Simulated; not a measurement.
## LuF₃: rattling a relaxed structure

The cell was found from a structure generator's guess, not taken from experiment.

Computed with an electronic-structure code, DFT PBE, scalar-relativistic, plane waves, PAW. Settings: cutoff 420 eV, Γ-centred mesh 6×6×6 on the computed 4-atom cell, Gaussian smearing of 0.02 eV; no spin polarisation.

The cell below (4 atoms, space group P6/mmm (No. 191)) is relaxed within its symmetry.

```cif
data_structure
_symmetry_space_group_name_H-M 'P 1'
_symmetry_Int_Tables_number 1
_cell_length_a 4.0240
_cell_length_b 4.0240
_cell_length_c 4.3002
_cell_angle_alpha 90.000
_cell_angle_beta 90.000
_cell_angle_gamma 120.000
_cell_volume 60.30
loop_
_atom_site_label
_atom_site_type_symbol
_atom_site_fract_x
_atom_site_fract_y
_atom_site_fract_z
_atom_site_occupancy
Lu1 Lu 0.00000 0.00000 0.00000 1
F1 F 0.33333 0.66667 0.00000 1
F2 F 0.66667 0.33333 0.00000 1
F3 F 0.00000 0.00000 0.50000 1
```

For the test a repeat of it with 8 atoms (edges 4.02, 4.30, 6.97 Å) was strained at random (σ = 1.5 % a component), the atoms were moved at random (σ = 0.10 Å), and all was relaxed again on a coarse 4×4×2 mesh (in the run’s order of axes) with 0.10 eV smearing, with no symmetry imposed.

Task: What happens?

Result: It doesn't return. The energy falls by 32 meV/atom on that mesh, the volume changes by -4.9 %, and the end has space group P2_1/m (No. 11) at a loose tolerance. Relaxed again on a 6×6×4 mesh with 0.02 eV smearing, the new structure lies 32 meV/atom below the first (mesh in the axes of the run's cell; the cell below is made exact in the group named). Space group P2_1/m (No. 11), monoclinic, a = 4.287 Å, b = 3.929 Å, c = 6.808 Å, β = 90.6°. Lu has 5 F at 2.14–2.25 Å and 3 F at 2.38–2.39 Å; F on its first site has 1 Lu at 2.25 Å, 2 Lu at 2.39 Å, 3 F at 2.45–2.48 Å and 3 F at 2.80–2.89 Å; F on its second site has 3 Lu at 2.25–2.38 Å and 3 F at 2.42–2.45 Å; F on its third site is surrounded by 2 Lu at 2.14–2.17 Å and 6 F at 2.80–2.92 Å.

```yaml
crystal:
  lattice:
    - [4.28716, 0.00000, 0.00000]
    - [0.00000, 3.92867, 0.00000]
    - [-0.06886, 0.00000, 6.80728]
  atoms:
    - { symbol: Lu, position: [0.98636, 0.25000, 0.25137] }
    - { symbol: Lu, position: [0.01364, 0.75000, 0.74863] }
    - { symbol: F, position: [0.85794, 0.75000, 0.43230] }
    - { symbol: F, position: [0.93909, 0.25000, 0.90260] }
    - { symbol: F, position: [0.14206, 0.25000, 0.56770] }
    - { symbol: F, position: [0.06091, 0.75000, 0.09740] }
    - { symbol: F, position: [0.48953, 0.25000, 0.22119] }
    - { symbol: F, position: [0.51047, 0.75000, 0.77881] }
```

Wall times, where recorded: PBE single point (8 atoms), 7.9 s; PBE cell relaxation (3 runs, 4 to 8 atoms), 10 s to 2.9 min each. They ran on one thread of Arm Neoverse V1. Launch command: `dft run input.yaml --threads 1 --pin off --max-ram 2560MiB --backend cpu --events-out ev --progress --plain --runs-dir out`. This isn't a like-for-like benchmark. The hosts were shared, and the program was a development build.
